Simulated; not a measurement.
Mg3SnTe4 on the sites of Na3PSe4 (No. 217): a relaxation of cell and atoms in a PAW code (PBEsol). It starts from a guessed cell.

input.yaml:
```yaml
crystal:
  lattice:
    - [-3.93275308, 3.93275308, 3.93275308]
    - [3.93275308, -3.93275308, 3.93275308]
    - [3.93275308, 3.93275308, -3.93275308]
  atoms:
    - { symbol: Mg, position: [0.0, 0.5, 0.5] }
    - { symbol: Mg, position: [0.5, 0.0, 0.5] }
    - { symbol: Mg, position: [0.5, 0.5, 0.0] }
    - { symbol: Sn, position: [0.0, 0.0, 0.0] }
    - { symbol: Te, position: [0.35281839, 0.0, 0.0] }
    - { symbol: Te, position: [0.0, 0.35281839, 0.0] }
    - { symbol: Te, position: [0.0, 0.0, 0.35281839] }
    - { symbol: Te, position: [0.64718161, 0.64718161, 0.64718161] }
kpoints:
  mp_grid: { grid: [4, 4, 4] }
hamiltonian:
  xc: pbesol
scf:
  occupations: { method: fermi_dirac, width: 0.03 }
relax:
  f_tol: 0.01
  cell: {}
  max_steps: 120
```

Command: `dft run input.yaml --threads 4 --pin off --max-ram 4608MiB --backend cpu --events-out ev --progress --plain --runs-dir out`. Wall time 22 s on 4 threads of Arm Neoverse V1 (shared host), load about 0.2 per core; peak host memory 0.67 GiB.

Problem. Predict the output.

Solution. Abridged output:
```
Functional definition: PBEsol
Crystal: 8 atoms, lattice volume = 243.304 Å³
Basis set: ecut = 420 eV, 4753 PW (Γ)
Bands: 65, of which v1, the nominal top of the filled ones, is band 54 counted from 1 (53 counted from 0)
Symmetry: 24 space group operations
Space group: I-43m (ITA 217)
k-points: 8 of 64 (time reversal used)
preconditioner: auto → Kerker (q_TF=auto, 2.383 Å⁻¹)  [metal: Δε(μ)=0.057 eV  σ=0.030 eV  ℏωp=13.5 eV]
SCF 1 converged in 7 iterations: F = -39290.161295 eV  dr2 = 7.22e-8
relax step 1: F+E_penalty+E_count = -39290.16129452 eV  max|allowed force component| = 3.412e0 eV/Å  Δτ_max = 0.0000 Å  P = +9.083 GPa  Ω = 243.304 Å³
SCF 2 converged in 7 iterations: F = -39293.146337 eV  dr2 = 8.07e-8
relax step 2: F+E_penalty+E_count = -39293.14633739 eV  max|allowed force component| = 1.065e0 eV/Å  Δτ_max = 0.1950 Å  P = +0.345 GPa  Ω = 249.976 Å³
SCF 3 converged in 6 iterations: F = -39294.085077 eV  dr2 = 5.29e-7
relax step 3: F+E_penalty+E_count = -39294.08507736 eV  max|allowed force component| = 7.148e-1 eV/Å  Δτ_max = 0.1687 Å  P = +0.517 GPa  Ω = 227.044 Å³
SCF 4 converged in 6 iterations: F = -39294.703016 eV  dr2 = 4.49e-7
relax step 4: F+E_penalty+E_count = -39294.70301613 eV  max|allowed force component| = 3.434e-1 eV/Å  Δτ_max = 0.1966 Å  P = +1.546 GPa  Ω = 208.182 Å³
SCF 5 converged in 6 iterations: F = -39294.759155 eV  dr2 = 3.05e-7
relax step 5: F+E_penalty+E_count = -39294.75915534 eV  max|allowed force component| = 1.913e-1 eV/Å  Δτ_max = 0.2000 Å  P = -1.546 GPa  Ω = 214.353 Å³
SCF 6 converged in 6 iterations: F = -39294.836394 eV  dr2 = 1.12e-7
relax step 6: F+E_penalty+E_count = -39294.83639424 eV  max|allowed force component| = 4.173e-2 eV/Å  Δτ_max = 0.0613 Å  P = -0.084 GPa  Ω = 209.274 Å³
SCF 7 converged in 5 iterations: F = -39294.837779 eV  dr2 = 7.99e-8
relax step 7: F+E_penalty+E_count = -39294.83777874 eV  max|allowed force component| = 1.040e-2 eV/Å  Δτ_max = 0.0263 Å  P = -0.169 GPa  Ω = 210.606 Å³
SCF 8 converged in 5 iterations: F = -39294.838843 eV  dr2 = 1.56e-8
relax step 8: F+E_penalty+E_count = -39294.83884268 eV  max|allowed force component| = 1.242e-3 eV/Å  Δτ_max = 0.0076 Å  P = +0.027 GPa  Ω = 209.448 Å³
SCF 9 converged in 6 iterations: F = -39294.834891 eV  dr2 = 2.76e-11
relax step 9: F+E_penalty+E_count = -39294.83489144 eV  max|allowed force component| = 1.417e-3 eV/Å  Δτ_max = 0.0000 Å  P = +0.005 GPa  Ω = 209.448 Å³  (SCF on a basis re-selected at this cell)
SCF converged after 6 iterations
Free energy (F): -39294.834891 eV
Internal energy: -39294.819984 eV  (E = F + TS)
E sigma→0 (E₀):  -39294.827438 eV
Entropy (-TS):   -0.014907 eV (-1.863 meV/atom)
Fermi energy:    9.491537 eV
--- Forces (eV/Å), atoms counted from 1 ---
  atom   1  Mg      0.00000      0.00000      0.00000
  atom   2  Mg      0.00000      0.00000      0.00000
  atom   3  Mg      0.00000      0.00000      0.00000
  atom   4  Sn      0.00000      0.00000      0.00000
  atom   5  Te    -0.00142      0.00142      0.00142
  atom   6  Te      0.00142    -0.00142      0.00142
  atom   7  Te      0.00142      0.00142    -0.00142
  atom   8  Te    -0.00142    -0.00142    -0.00142
--- Stress (GPa, compression-positive) ---
        0.005416       0.000000       0.000000
        0.000000       0.005416       0.000000
        0.000000       0.000000       0.005416
  P = ⅓ Tr σ = 0.0054 GPa (0.054 kbar)
--- Relaxed structure (8 steps of the walk, 8 accepted, 1 SCFs on fresh bases) ---
  F+E_penalty+E_count = -39294.83489144 eV   max|allowed force component| = 1.417e-3 eV/Å
  cell:  # Å, volume = 209.4476 Å³
    - [-3.741150, 3.741150, 3.741150]
    - [3.741150, -3.741150, 3.741150]
    - [3.741150, 3.741150, -3.741150]
  atoms:
    - { symbol: Mg, position: [0.000000, 0.500000, 0.500000] }
    - { symbol: Mg, position: [0.500000, 0.000000, 0.500000] }
    - { symbol: Mg, position: [0.500000, 0.500000, 0.000000] }
    - { symbol: Sn, position: [0.000000, 0.000000, 0.000000] }
    - { symbol: Te, position: [0.452676, 0.000000, 0.000000] }
    - { symbol: Te, position: [0.000000, 0.452676, 0.000000] }
    - { symbol: Te, position: [0.000000, 0.000000, 0.452676] }
    - { symbol: Te, position: [0.547324, 0.547324, 0.547324] }
```
Only the leading digits can be foreseen; the rest is this run's record.

In 8 steps the volume changed by -13.9 %; between the first SCF and the last, each on a basis chosen for its cell, the energy fell by 584 meV an atom. Final cell: the symmetry is I-43m (No. 217, cubic); conventional cell a = 7.482 Å, 26.18 Å³ an atom. Around Mg lie 8 Te at 3.15–3.35 Å; around Sn lie 8 Te at 2.93–3.55 Å; around Te lie 2 Sn at 2.93–3.55 Å and 6 Mg at 3.15–3.35 Å.

Simulation only: spin-unpolarised, and no claim that this is the phase found in nature.
